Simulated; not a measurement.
# Bi started on a Sr site and Sr started on a Ti site, 3.37 Å apart on the ideal sites in cubic perovskite SrTiO3, 40 atoms, charge 0

All numbers come from an electronic-structure code (PAW, plane waves, no spin–orbit coupling) at the single k point (¼, ¼, ¼) without its symmetry partners. The atoms were relaxed with PBEsol in a fixed cell; other functionals are single points on those atoms unless said otherwise. The valence top and gap of the host come from its small cell on a dense mesh, with the band extrema sought between the mesh points, lined up by the mean potential, PBEsol gap 1.85 eV, r²SCAN gap 2.29 eV.

Cell: a = 7.783 Å, b = 7.783 Å, c = 7.783 Å, α = 90.00°, β = 90.00°, γ = 90.00°.

Nearest atoms after relaxation, from the placed atom (for vacancies from the middle of the vacant sites): O at 2.17 Å, O at 2.23 Å, O at 2.36 Å, O at 2.36 Å, O at 2.45 Å, O at 2.82 Å, O at 2.97 Å, O at 3.02 Å.

Chemical potentials μ are those of reference phases of the elements at zero temperature by the same functional (the usual solids, diamond for C, grey Sn, and the molecules H2, N2, O2, F2, Cl2, Br2 and S8).

| functional | E(defect) − E(host) − Σ nμ + q·E_VBM (eV) | monopole (eV) | alignment (eV) | formation energy at E_F = VBM (eV) | moment (μB) | wall time, shared host |
| --- | --- | --- | --- | --- | --- | --- |
| PBEsol | 11.51 | 0.00 | 0.00 | 11.51 | 1.0 | 36 s on NVIDIA H100 (relaxation) |
| r²SCAN | 12.91 | 0.00 | 0.00 | 12.91 | 1.0 | 51 s on 4 threads of EPYC 7R13 |

r²SCAN one-electron levels near the gap (the ten most localised at most), from the host's valence top:

```
level (eV)  spin  filling  atoms sharing it  element of the atom with most weight
     -0.29    up     1.00              11.6                                     O
     -0.25  down     1.00              12.1                                spread
     -0.04    up     1.00              12.3                                spread
     -0.04  down     1.00              12.5                                spread
      0.63  down     0.00               4.3                                     O
```

All elements are taken at their own reference at once; growth conditions shift these energies, within the limits that competing phases set.

The ideal cubic host may itself distort, and that gain is in these energies.

One k point and a cell of this size can leave errors of several tenths of an eV in such numbers.
